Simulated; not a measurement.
# linear Au chain: how converged is the conductance?, part 3 of 4

Wanted: the settings that a converged conductance needs.

DFT PBE, plane waves, PAW; relaxation of a chain's period (the session's first sound run).

So far, conductance of the junction (G₀): step 3 (transmission between the leads, lattice sites 14, setting …) 0.858; step 5 (10 atoms, lattice sites 10) 0.947; step 6 (22 atoms, lattice sites 22) 0.792. Also conductance of the lead as this run defines it (G₀): step 3 2.00.

## (7) Transmission between the leads, box width 5 Å

Level of this step: DFT PBE, plane waves, PAW; transmission of a junction in a chain.

System of this step: linear Au chain, one atom replaced by S. The cell holds 14 atoms: 13 Au and 1 S. Cell: a = 5.000 Å, b = 5.000 Å, c = 35.581 Å, α = 90.0°, β = 90.0°, γ = 90.0°. The structure's axis is c.

From the base run, the box is changed in width: a narrow box couples the chain to its images, a wide one costs plane waves.

Contents of input.yaml:

```yaml
crystal:
  lattice:
    - [5.0, 0.0, 0.0]
    - [0.0, 5.0, 0.0]
    - [0.0, 0.0, 35.5810579886]
  atoms:
    - { symbol: Au, position: [0.5, 0.5, 0.0] }
    - { symbol: Au, position: [0.5, 0.5, 0.07254875] }
    - { symbol: Au, position: [0.5, 0.5, 0.1450975] }
    - { symbol: Au, position: [0.5, 0.5, 0.21764625] }
    - { symbol: Au, position: [0.5, 0.5, 0.290195] }
    - { symbol: Au, position: [0.5, 0.5, 0.362743751] }
    - { symbol: Au, position: [0.5, 0.5, 0.435292501] }
    - { symbol: S, position: [0.5, 0.5, 0.5] }
    - { symbol: Au, position: [0.5, 0.5, 0.564707499] }
    - { symbol: Au, position: [0.5, 0.5, 0.637256249] }
    - { symbol: Au, position: [0.5, 0.5, 0.709805] }
    - { symbol: Au, position: [0.5, 0.5, 0.78235375] }
    - { symbol: Au, position: [0.5, 0.5, 0.8549025] }
    - { symbol: Au, position: [0.5, 0.5, 0.92745125] }
kpoints:
  mp_grid: { grid: [1, 1, 4] }
scf:
  occupations: { method: fermi_dirac, width: 0.05 }
hamiltonian:
  xc: pbe
output:
  transmission:
    e_range: [-2, 2]
    de: 0.035
    kmesh: [1, 1]
    reduced_basis: true
    leads: [[13, 0]]
  write_potential: true
  write_density: true
  volumetric_format: npy
```

On the command line:

```sh
$ dft run input.yaml --threads 4 --pin off --max-ram 8192MiB --backend cpu --events-out ev --progress --plain --runs-dir out
```

Numbers of over 12 decimals in the logs are rounded to 6 here.

Log:

```text
[...]
Crystal: 14 atoms, lattice volume = 889.526 Å³
Basis set: ecut = 420 eV, 17475 PW (Γ)
Bands: 152, of which v1, the nominal top of the filled ones, is band 127 counted from 1 (126 counted from 0)
Symmetry: 16 space group operations
[...]
k-points: 3 of 4
[...]
SCF iter   1: F=—  HF=-171829.853778 eV  |F-HF|=—  |Δ(HF+E_count)|=         —  Δρ=1.57e-2  dr2=4.22e1  ethr=1.77e-3  ⟨swp⟩=6.3  Hψ=1786  notcnv=0  defer=15
[...]
SCF iter  17: F=-171829.491620 eV  HF=-171829.491620 eV  |F-HF|=6.47e-8  |Δ(HF+E_count)|=  7.28e-10  Δρ=1.73e-6  dr2=7.45e-8  ethr=3.95e-11  ⟨swp⟩=1.0  Hψ=870  notcnv=0
SCF 1 converged in 17 iterations: F = -171829.491620 eV  dr2 = 7.45e-8
[...]
transmission: 45 of 270 steps passed
transmission: 90 of 270 steps passed
[...]
transmission: 270 of 270 steps passed
WARN: The input density's exchange-correlation potential varies sharply where the density is thin. Do not read a vacuum level from v_tot or v_xc, or from such a field of the output density. On a cell that repeats whose density bears no net charge and no dipole along the vacuum's axis use v_es (v_loc + v_h of the components); under efield.dipole_correction with no amplitude use v_es + v_field, which holds any external [...]
SCF converged after 17 iterations
Free energy (F): -171829.491620 eV
[...]
Internal energy: -171829.239232 eV  (E = F + TS)
E sigma→0 (E₀):  -171829.365426 eV
Entropy (-TS):   -0.252388 eV (-18.028 meV/atom)
Fermi energy:    -0.122504 eV
[...]
--- Band table (eV) ---
  k-point 0: bands = [... 123 lower, -0.3289, -0.1893, -0.1893, -0.1092, -0.1092, 0.2820, 0.5877, 1.9794, ... 21 higher]
  k-point 1: bands = [... 123 lower, -0.3278, -0.2176, -0.2176, -0.0970, -0.0970, 0.1026, 0.8103, 1.7168, ... 21 higher]
  k-point 2: bands = [... 123 lower, -0.2492, -0.2492, -0.2166, -0.0883, -0.0883, -0.0708, 1.0438, 1.4564, ... 21 higher]
--- Transmission ---
  basis      : 221 plane waves across, 45 finite elements along
  points     : 1, standing for a mesh of 1 x 1
  unconverged: the k-mesh may be too coarse, since an axis without vacuum has one point: set a kmesh with more there, and mesh_tolerance
[...]
filled         : 12.0 meV under the level at which it is neutral
    channels       : 3.000000e0 a spin
[...]
junction   : crystal 0 to crystal 0, 0.59 to 33.59 Å
    transmission   : 1.271052e0 a spin
[...]
conductance    : 3.4048e14 S/m² at 300 K (3.4394e14 on every other energy)
[...]
resistance     : 1.6074e-3 Ω µm² beyond half of each lead's own
```

Wall time 26 s (4 threads of Arm Neoverse V2, shared host); peak memory 1.7 GiB.

The run finished; it serves as a test, and its numbers are not taken as the result.

The two runs compared:

```tsv
quantity	this run	sound run	difference
energy at zero smearing (eV)	-171829.37	-171823.79	-5.58
transmission at the energy nearest the Fermi level, one spin	1.2711	0.86247	0.409
step of the lead's Hamiltonian (meV)	52.5	36.9	15.6
conductance of the lead as this run defines it (G₀)	2.4267	1.9982	0.429
conductance of the junction (G₀)	1.0986	0.85775	0.241
```

The two runs differ clearly in the transmission at the energy nearest the Fermi level, one spin: 1.27 against 0.862.

## (8) Transmission between the leads, box width 6 Å

From the base run, the box is changed in width: a narrow box couples the chain to its images, a wide one costs plane waves.

The cell differs from the one that the last finished run ended in (a 5.000 → 6.000 Å, b 5.000 → 6.000 Å).

Changes to input.yaml since step 7:

```diff
@@ -2,4 +2,4 @@
   lattice:
-    - [5.0, 0.0, 0.0]
-    - [0.0, 5.0, 0.0]
+    - [6.0, 0.0, 0.0]
+    - [0.0, 6.0, 0.0]
     - [0.0, 0.0, 35.5810579886]
```

Log:

```text
[...]
Crystal: 14 atoms, lattice volume = 1280.918 Å³
Basis set: ecut = 420 eV, 25003 PW (Γ)
Bands: 152, of which v1, the nominal top of the filled ones, is band 127 counted from 1 (126 counted from 0)
Symmetry: 16 space group operations
[...]
k-points: 3 of 4
[...]
basis      : 317 plane waves across, 45 finite elements along
  points     : 1, standing for a mesh of 1 x 1
[...]
filled         : 9.3 meV under the level at which it is neutral
    channels       : 3.000000e0 a spin
[...]
junction   : crystal 0 to crystal 0, 0.59 to 33.59 Å
    transmission   : 1.024277e0 a spin
[...]
conductance    : 1.9642e14 S/m² at 300 K (1.9797e14 on every other energy)
[...]
resistance     : 2.9086e-3 Ω µm² beyond half of each lead's own
[key lines of the parts left out:]
SCF converged after 16 iterations
Free energy (F): -171825.225729 eV
Fermi energy:    -1.929835 eV
```

The job ended after 41 s (4 threads; peak memory 2.6 GiB).

Transmission, one spin against energy, zero at the Fermi level:

```tsv
energy (eV)	transmission, one spin
-2.000	1.37
-1.790	1.31
-1.615	1.20
-1.440	1.51
-1.405	1.000
-1.195	0.773
-1.125	1.66
-0.985	1.28
-0.810	1.06
-0.600	1.20
-0.390	1.25
-0.215	1.20
-0.005	1.02
0.205	0.669
0.415	0.608
0.590	0.574
0.800	0.552
1.010	0.544
1.185	0.543
1.395	0.544
1.605	0.544
1.815	0.541
```

The conductance is 0.913 G₀, with 3 channels a spin open in the lead. The conductance lies +6.4 % from that of the first transmission run. The cell's energy moves by -1.31 eV against the base run, a measure of how much the chain feels its images. The lead's Hamiltonian steps by 43.3 meV, which the program calls too much for a lead. The largest term of the program's error estimate is 34 %.

## (9) Transmission, box width 10 Å

From the base run, the box is changed in width: a narrow box couples the chain to its images, a wide one costs plane waves.

The cell differs from that of the last finished run only in the vacuum's length (a 6.000 → 10.000 Å, b 6.000 → 10.000 Å).

Changes to input.yaml since step 8:

```diff
@@ -2,4 +2,4 @@
   lattice:
-    - [6.0, 0.0, 0.0]
-    - [0.0, 6.0, 0.0]
+    - [10.0, 0.0, 0.0]
+    - [0.0, 10.0, 0.0]
     - [0.0, 0.0, 35.5810579886]
```

Log:

```text
[...]
Crystal: 14 atoms, lattice volume = 3558.106 Å³
Basis set: ecut = 420 eV, 69667 PW (Γ)
Bands: 152, of which v1, the nominal top of the filled ones, is band 127 counted from 1 (126 counted from 0)
Symmetry: 16 space group operations
[...]
k-points: 3 of 4
[...]
basis      : 877 plane waves across, 45 finite elements along
  points     : 1, standing for a mesh of 1 x 1
[...]
filled         : 6.9 meV under the level at which it is neutral
    channels       : 3.000000e0 a spin
[...]
junction   : crystal 0 to crystal 0, 0.59 to 33.59 Å
    transmission   : 8.532583e-1 a spin
[...]
conductance    : 6.6261e13 S/m² at 300 K (6.6541e13 on every other energy)
[...]
resistance     : 8.6118e-3 Ω µm² beyond half of each lead's own
[key lines of the parts left out:]
SCF converged after 16 iterations
Free energy (F): -171823.734402 eV
Fermi energy:    -4.720044 eV
```

Wall time 2.9 min (4 threads); peak memory 6.6 GiB; 6.8 min of CPU time.

The conductance is 0.855 G₀, with 3 channels a spin open in the lead. The conductance lies -0.3 % from that of the first transmission run. The cell's energy moves by +0.18 eV against the base run, a measure of how much the chain feels its images. The lead's Hamiltonian steps by 36.5 meV, which the program calls too much for a lead. The largest term of the program's error estimate is 28 %.

## (10) Transmission between the leads, 14 atoms, cutoff 250 eV

From the base run, the cutoff is changed: it sets the number of plane waves, and with it time and memory. Against the base run, the cutoff is 250 eV against 420.

Changes to input.yaml since step 9:

```diff
@@ -2,4 +2,4 @@
   lattice:
-    - [10.0, 0.0, 0.0]
-    - [0.0, 10.0, 0.0]
+    - [7.5, 0.0, 0.0]
+    - [0.0, 7.5, 0.0]
     - [0.0, 0.0, 35.5810579886]
@@ -36 +36,3 @@
   volumetric_format: npy
+basis:
+  ecutwfc: "250 eV"
```

Log:

```text
Warning: basis.ecutwfc = 250 eV is below the records' recommended 420 eV, and the density's cutoff is lower with it unless basis.ecutrho_ratio is high enough to keep the records' density cutoff: compare with a run at a higher cutoff
[...]
Crystal: 14 atoms, lattice volume = 2001.435 Å³
Basis set: ecut = 250 eV, 18023 PW (Γ)
Bands: 152, of which v1, the nominal top of the filled ones, is band 127 counted from 1 (126 counted from 0)
Symmetry: 16 space group operations
[...]
k-points: 3 of 4
[...]
SCF iter   1: F=—  HF=-171808.122760 eV  |F-HF|=—  |Δ(HF+E_count)|=         —  Δρ=1.28e-2  dr2=7.53e0  ethr=1.77e-3  ⟨swp⟩=7.7  Hψ=1985  notcnv=0  defer=3
[...]
SCF iter  17: F=-171807.711820 eV  HF=-171807.711820 eV  |F-HF|=2.07e-9  |Δ(HF+E_count)|=   1.98e-7  Δρ=8.28e-7  dr2=3.76e-8  ethr=3.95e-11  ⟨swp⟩=13.0  Hψ=1664  notcnv=0
SCF 1 converged in 17 iterations: F = -171807.711820 eV  dr2 = 3.76e-8
[...]
transmission: 35 of 210 steps passed
transmission: 70 of 210 steps passed
[...]
transmission: 210 of 210 steps passed
[...]
SCF converged after 17 iterations
Free energy (F): -171807.711820 eV
[...]
Internal energy: -171807.475992 eV  (E = F + TS)
E sigma→0 (E₀):  -171807.593906 eV
Entropy (-TS):   -0.235829 eV (-16.845 meV/atom)
Fermi energy:    -3.469874 eV
[...]
--- Band table (eV) ---
  k-point 0: bands = [... 123 lower, -3.6411, -3.5858, -3.5858, -3.4790, -3.4790, -2.8780, -2.5413, -1.1768, ... 21 higher]
  k-point 1: bands = [... 123 lower, -3.6094, -3.6094, -3.5249, -3.4661, -3.4661, -3.0467, -2.3326, -1.4284, ... 21 higher]
  k-point 2: bands = [... 123 lower, -3.6337, -3.6337, -3.4554, -3.4554, -3.3973, -3.2086, -2.1118, -1.6773, ... 21 higher]
--- Transmission ---
  basis      : 293 plane waves across, 35 finite elements along
  points     : 1, standing for a mesh of 1 x 1
[...]
filled         : 103.8 meV over the level at which it is neutral
    channels       : 1.000000e0 a spin
[...]
junction   : crystal 0 to crystal 0, 0.59 to 33.59 Å
    transmission   : 6.907333e-1 a spin
[...]
conductance    : 9.4962e13 S/m² at 300 K (9.5164e13 on every other energy)
[...]
resistance     : 3.3285e-3 Ω µm² beyond half of each lead's own
```

Wall time 31 s (4 threads); peak memory 1.9 GiB.

The run finished; it serves as a test, and its numbers are not taken as the result.

Side by side:

```tsv
quantity	this run	sound run	difference
energy at zero smearing (eV)	-171807.59	-171823.79	16.2
transmission at the energy nearest the Fermi level, one spin	0.69073	0.86247	-0.172
channels at the energy nearest the Fermi level, one spin	1	3	-2
step of the lead's Hamiltonian (meV)	22.3	36.9	-14.6
conductance of the lead as this run defines it (G₀)	1.0079	1.9982	-0.990
conductance of the junction (G₀)	0.68941	0.85775	-0.168
```

One result that differs is the channels at the energy nearest the Fermi level, one spin, 1 against 3.

## (11) The open system, 14 atoms, cutoff 330 eV

From the base run, the cutoff is changed: it sets the number of plane waves, and with it time and memory. Against the base run, the cutoff is 330 eV against 420.

Changes to input.yaml since step 10:

```diff
@@ -37,2 +37,2 @@
 basis:
-  ecutwfc: "250 eV"
+  ecutwfc: "330 eV"
```

Log:

```text
[...]
Crystal: 14 atoms, lattice volume = 2001.435 Å³
Basis set: ecut = 330 eV, 27209 PW (Γ)
Bands: 152, of which v1, the nominal top of the filled ones, is band 127 counted from 1 (126 counted from 0)
Symmetry: 16 space group operations
[...]
k-points: 3 of 4
[...]
basis      : 385 plane waves across, 39 finite elements along
  points     : 1, standing for a mesh of 1 x 1
[...]
filled         : 5.3 meV under the level at which it is neutral
    channels       : 3.000000e0 a spin
[...]
junction   : crystal 0 to crystal 0, 0.59 to 33.59 Å
    transmission   : 7.903699e-1 a spin
[...]
conductance    : 1.1637e14 S/m² at 300 K (1.1679e14 on every other energy)
[...]
resistance     : 4.8751e-3 Ω µm² beyond half of each lead's own
[key lines of the parts left out:]
SCF converged after 16 iterations
Free energy (F): -171823.681167 eV
Fermi energy:    -3.466866 eV
```

Wall time 42 s (4 threads); peak memory 2.8 GiB; 2.6 min of CPU time.

Transmission, one spin against energy, zero at the Fermi level:

```tsv
energy (eV)	transmission, one spin
-2.000	1.43
-1.895	1.42
-1.790	1.38
-1.685	1.32
-1.615	1.29
-1.510	1.30
-1.405	1.57
-1.300	0.732
-1.195	0.739
-1.090	1.64
-1.055	1.67
-0.985	1.24
-0.915	1.17
-0.810	1.01
-0.705	1.05
-0.600	1.17
-0.495	1.25
-0.425	1.27
-0.390	1.27
-0.285	1.22
-0.215	1.18
-0.110	1.11
-0.005	0.790
0.100	0.682
0.205	0.650
0.310	0.619
0.415	0.592
0.485	0.577
0.590	0.559
0.695	0.547
0.800	0.539
0.905	0.534
1.010	0.532
1.115	0.531
1.185	0.531
1.290	0.531
1.395	0.532
1.500	0.532
1.605	0.532
1.710	0.531
1.815	0.530
1.885	0.528
```

The conductance is 0.845 G₀, with 3 channels a spin open in the lead. The conductance lies -1.5 % from that of the first transmission run. The lead's Hamiltonian steps by 36.2 meV, which the program calls too much for a lead. The largest term of the program's error estimate is 27 %.

## (12) Transmission between the leads, 14 atoms, cutoff 550 eV

From the base run, the cutoff is changed: it sets the number of plane waves, and with it time and memory. Against the base run, the cutoff is 550 eV against 420.

Changes to input.yaml since step 11:

```diff
@@ -37,2 +37,2 @@
 basis:
-  ecutwfc: "330 eV"
+  ecutwfc: "550 eV"
```

Log:

```text
[...]
Crystal: 14 atoms, lattice volume = 2001.435 Å³
Basis set: ecut = 550 eV, 58681 PW (Γ)
Bands: 152, of which v1, the nominal top of the filled ones, is band 127 counted from 1 (126 counted from 0)
Symmetry: 16 space group operations
[...]
k-points: 3 of 4
[...]
basis      : 657 plane waves across, 51 finite elements along
  points     : 1, standing for a mesh of 1 x 1
[...]
filled         : 7.4 meV under the level at which it is neutral
    channels       : 3.000000e0 a spin
[...]
junction   : crystal 0 to crystal 0, 0.59 to 33.59 Å
    transmission   : 8.707611e-1 a spin
[...]
conductance    : 1.1837e14 S/m² at 300 K (1.1870e14 on every other energy)
[...]
resistance     : 4.8256e-3 Ω µm² beyond half of each lead's own
[key lines of the parts left out:]
SCF converged after 16 iterations
Free energy (F): -171823.932469 eV
Fermi energy:    -3.467313 eV
```

It took 1.7 min on 4 threads; peak memory 5.6 GiB.

Transmission, one spin against energy, zero at the Fermi level:

energy (eV), transmission, one spin and a bar from the least value:
```
    -2.00       1.43 ########################
    -1.90       1.42 ########################
    -1.79       1.38 #######################
    -1.69       1.32 #####################
    -1.58       1.28 ####################
    -1.48       1.35 ######################
    -1.41       1.57 ############################
    -1.37       1.54 ###########################
    -1.23       0.72 #####
    -1.12       1.01 #############
    -1.09       1.65 ##############################
    -1.02       1.22 ###################
    -0.92       1.17 #################
    -0.81       1.02 #############
    -0.70       1.05 ##############
    -0.60       1.17 #################
    -0.49       1.26 ###################
    -0.42       1.27 ####################
    -0.39       1.27 ####################
    -0.28       1.23 ###################
    -0.18       1.16 #################
    -0.07       1.10 ###############
    -0.01       0.87 #########
     0.07       0.69 ####
     0.17       0.66 ####
     0.28       0.63 ###
     0.38       0.60 ##
     0.48       0.58 #
     0.59       0.56 #
     0.69       0.55 #
     0.80       0.54 
     0.91       0.53 
     1.01       0.53 
     1.11       0.53 
     1.22       0.53 
     1.36       0.53 
     1.47       0.53 
     1.57       0.53 
     1.68       0.53 
     1.78       0.53 
     1.89       0.53 
     1.99       0.53
```

The conductance is 0.859 G₀, with 3 channels a spin open in the lead. The conductance lies +0.2 % from that of the first transmission run. The lead's Hamiltonian steps by 36.9 meV, which the program calls too much for a lead. The largest term of the program's error estimate is 29 %.

## (13) Transmission, smearing width 0.2 eV

From the base run, the smearing is changed: with few k-points along the long cell it bears on where the Fermi level falls and on how levels near it are filled.

Changes to input.yaml since step 12:

```diff
@@ -23,3 +23,3 @@
 scf:
-  occupations: { method: fermi_dirac, width: 0.05 }
+  occupations: { method: fermi_dirac, width: 0.2 }
 hamiltonian:
@@ -36,3 +36 @@
   volumetric_format: npy
-basis:
-  ecutwfc: "550 eV"
```

Log:

```text
band count auto-derived: 170 (N_el = 253.0; filled up to band 127; 152 by the electrons, moments and atoms)
[...]
Crystal: 14 atoms, lattice volume = 2001.435 Å³
Basis set: ecut = 420 eV, 39159 PW (Γ)
Bands: 170, of which v1, the nominal top of the filled ones, is band 127 counted from 1 (126 counted from 0)
Symmetry: 16 space group operations
[...]
k-points: 3 of 4
[...]
SCF iter   1: F=—  HF=-171825.074739 eV  |F-HF|=—  |Δ(HF+E_count)|=         —  Δρ=2.03e-3  dr2=1.96e-1  ethr=1.77e-3  ⟨swp⟩=7.3  Hψ=2281  notcnv=0  defer=16
[...]
SCF iter  10: F=-171825.066895 eV  HF=-171825.066895 eV  |F-HF|=5.34e-8  |Δ(HF+E_count)|=   8.51e-8  Δρ=1.35e-6  dr2=7.14e-8  ethr=3.95e-11  ⟨swp⟩=18.0  Hψ=3182  notcnv=0
[...]
SCF 1 converged in 10 iterations: F = -171825.066895 eV  dr2 = 7.14e-8
[...]
transmission: 45 of 270 steps passed
transmission: 90 of 270 steps passed
[...]
transmission: 270 of 270 steps passed
[...]
SCF converged after 10 iterations
Free energy (F): -171825.066895 eV
[...]
Internal energy: -171822.983840 eV  (E = F + TS)
E sigma→0 (E₀):  -171824.025368 eV
Entropy (-TS):   -2.083055 eV (-148.790 meV/atom)
Fermi energy:    -3.330094 eV
[...]
--- Band table (eV) ---
  k-point 0: bands = [... 123 lower, -3.7013, -3.6811, -3.6811, -3.3924, -3.3924, -2.9574, -2.6364, -1.2690, ... 39 higher]
  k-point 1: bands = [... 123 lower, -3.6966, -3.6966, -3.5873, -3.3905, -3.3905, -3.1257, -2.4256, -1.5225, ... 39 higher]
  k-point 2: bands = [... 123 lower, -3.7165, -3.7165, -3.4662, -3.3887, -3.3887, -3.2841, -2.2038, -1.7725, ... 39 higher]
--- Transmission ---
  basis      : 497 plane waves across, 45 finite elements along
  points     : 1, standing for a mesh of 1 x 1
[...]
filled         : 263.8 meV over the level at which it is neutral
    channels       : 1.000000e0 a spin
[...]
junction   : crystal 0 to crystal 0, 0.59 to 33.59 Å
    transmission   : 6.484232e-1 a spin
[...]
conductance    : 8.9203e13 S/m² at 300 K (8.9185e13 on every other energy)
[...]
resistance     : 3.9511e-3 Ω µm² beyond half of each lead's own
```

It took 51 s on 4 threads; peak memory 4.1 GiB; 3.2 min of CPU time.

The run finished; it serves as a test, and its numbers are not taken as the result.

Side by side:

```tsv
quantity	this run	sound run	difference
energy at zero smearing (eV)	-171824.03	-171823.79	-0.235
transmission at the energy nearest the Fermi level, one spin	0.64842	0.86247	-0.214
channels at the energy nearest the Fermi level, one spin	1	3	-2
step of the lead's Hamiltonian (meV)	13.7	36.9	-23.2
conductance of the lead as this run defines it (G₀)	1.0000	1.9982	-0.998
conductance of the junction (G₀)	0.64760	0.85775	-0.210
```

One result that differs is the channels at the energy nearest the Fermi level, one spin, 1 against 3.

[end of part 3 of 4]

[Logs are printed without paths, hosts, clocks, repeated set-up lines and the standing remarks that a program may print on its own settings, such as how far it seeks lower states.]

[Hosts, paths, dates, database ids (printed as entryN), source tags and the programs' standing remarks are cut or masked in the printed files.]
